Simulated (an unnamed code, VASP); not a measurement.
CdTe: VASP beside the unnamed code

```xyz
2
Lattice="4.6792 0.0000 0.0000 -2.3396 4.0523 0.0000 0.0000 0.0000 28.0000" Properties=species:S:1:pos:R:3 pbc="T T T"
Cd    0.0000    2.7015   14.2650
Te    2.3396    1.3508   13.7350
```

The cell was built by a generator and needn't be a form met in nature.

Alike in both runs: functional PBE; dispersion D3(BJ); k mesh 9 × 9 × 1; occupations gaussian, width 0.02 eV; no spin polarisation.

The unnamed code relaxed the structure, and its values are those at the end. VASP's run is a single point on that final structure, the one shown.

```csv
,VASP,unnamed code
version,VASP 6.6.1,unnamed code
potentials or method,"VASP PAW PBE potentials, release 64 (Cd, Te)","scalar-relativistic, plane waves, PAW"
plane-wave cutoff (eV),520,420
valence electrons in the cell,18,36
```

VASP gave:

```
gap on the k mesh at the Fermi level (eV) : 1.28
least direct gap on the mesh (eV)         : 1.28
rms of the force components (eV/Å)        : 0.005
```

**Question.** What did the unnamed code give for the same quantities?

**Answer.** gap on the k mesh at the Fermi level (eV): 1.29; least direct gap on the mesh (eV): 1.29; rms of the force components (eV/Å): 0.001.

The two sets of potentials don't hold the same shells in valence.

Caveats: spin-orbit coupling is left out, which moves the levels of the heavy elements. A hybrid or GW would open this gap; PBE tends to underestimate it.
